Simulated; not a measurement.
## Sr, omega (AlB2-type): geometry optimisation

All numbers below come from an electronic-structure code, DFT, PBEsol, plane waves (420 eV) with PAW, scalar-relativistic. (PAW data from PBE, frozen cores regenerated.)

k-point mesh 6×6×8, Fermi-Dirac smearing 0.1 eV, no spin polarisation. Cell and atoms relax.

Starting structure:

```yaml
crystal:
  lattice:
    - [6.8275133244, 0.0, 0.0]
    - [-3.4137566622, 5.9127999836, 0.0]
    - [0.0, 0.0, 4.1852656678]
  atoms:
    - { symbol: Sr, position: [0.0, 0.0, 0.0] }
    - { symbol: Sr, position: [0.3333333333, 0.6666666667, 0.5] }
    - { symbol: Sr, position: [0.6666666667, 0.3333333333, 0.5] }
hamiltonian:
  xc: pbesol
  pseudopotentials:
    kind: paw
    paw:
      Sr: "pseudopotentials/Sr.paw"
basis:
  ecutwfc: 420
  fft_grid_basis: typed
kpoints:
  mp_grid: { grid: [6, 6, 8], shift: [0, 0, 0] }
magnetization:
  spin_polarized: false
scf:
  occupations: { method: fermi_dirac, width: 0.1 }
relax:
  max_steps: 60
  f_tol: 0.01
  cell: {}
```

Problem. The pressure at the start is -0.7 GPa. By how much does the volume change?

Solution. From 56.32 to 52.46 Å³ per atom, -6.8 %. The final cell has a = 6.729 Å, c = 4.014 Å (c/a = 0.597).

Problem. How much energy does the relaxation gain?

Solution. 10.7 meV per atom.

Path of the relaxation (the plane waves are chosen anew near the end, which can shift the energy a little):

```csv
step,E − E(final) (meV/atom),V (Å³/atom),P (GPa),max force (eV/Å)
0,10.68,56.319,-0.70,0.000
1,4.97,55.047,-0.49,0.000
2,0.02,52.206,0.05,0.000
3,-0.04,52.464,-0.01,0.000
4,0.00,52.464,-0.01,0.000
```

The PBEsol relaxation behind this (3 atoms in its input) took 13 s of wall time on 2 threads (processor not recorded). The program was a development build.
